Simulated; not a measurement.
Computed with an electronic-structure code, DFT PBE, scalar-relativistic, plane waves, PAW. All cells share a 420 eV cutoff and Γ-centred k meshes spaced at most about 0.3 Å⁻¹ (about 0.25 or finer for metals, 2π included). No spin polarisation.

All energies are static (0 K, no zero-point motion).

Two relaxed structures of Ta2Ti:

A.

```cif
data_structure
_symmetry_space_group_name_H-M 'Immm'
_symmetry_Int_Tables_number 71
_cell_length_a 2.7802
_cell_length_b 4.6639
_cell_length_c 8.3861
_cell_angle_alpha 90.000
_cell_angle_beta 90.000
_cell_angle_gamma 90.000
_cell_volume 108.74
loop_
_atom_site_label
_atom_site_type_symbol
_atom_site_symmetry_multiplicity
_atom_site_Wyckoff_symbol
_atom_site_fract_x
_atom_site_fract_y
_atom_site_fract_z
_atom_site_occupancy
Ti1 Ti 2 a 0.00000 0.00000 0.00000 1
Ta1 Ta 4 i 0.50000 0.50000 0.83303 1
```

B.

```cif
data_structure
_symmetry_space_group_name_H-M 'P4/mmm'
_symmetry_Int_Tables_number 123
_cell_length_a 2.7896
_cell_length_b 2.7896
_cell_length_c 7.2423
_cell_angle_alpha 90.000
_cell_angle_beta 90.000
_cell_angle_gamma 90.000
_cell_volume 56.36
loop_
_atom_site_label
_atom_site_type_symbol
_atom_site_symmetry_multiplicity
_atom_site_Wyckoff_symbol
_atom_site_fract_x
_atom_site_fract_y
_atom_site_fract_z
_atom_site_occupancy
Ti1 Ti 1 a 0.00000 0.00000 0.00000 1
Ta1 Ta 2 h 0.50000 0.50000 0.30499 1
```

Question: Which would you expect to be lower, and how large is the difference?

Answer: A is lower, by 286 meV/atom. A has Ti and Ta ordered on fcc sites, space group Immm (No. 71), 18.1 Å³/atom and no gap on its mesh; B has space group P4/mmm (No. 123), 18.8 Å³/atom and no gap. Counting all near atoms (those within 1.25 times the shortest distance at each site), A has Ta 12, Ti 12 and B has Ta 9, Ti 12. The denser one is the lower, and pressure would at first widen the difference. Even the lower one lies +0.13 eV/atom against the reference forms of the elements (uncorrected), so neither is stable at this level. Both come from invented guesses.

Spin–orbit coupling, which can matter for Ta, is left out. Cells relaxed within their symmetry can be saddle points.
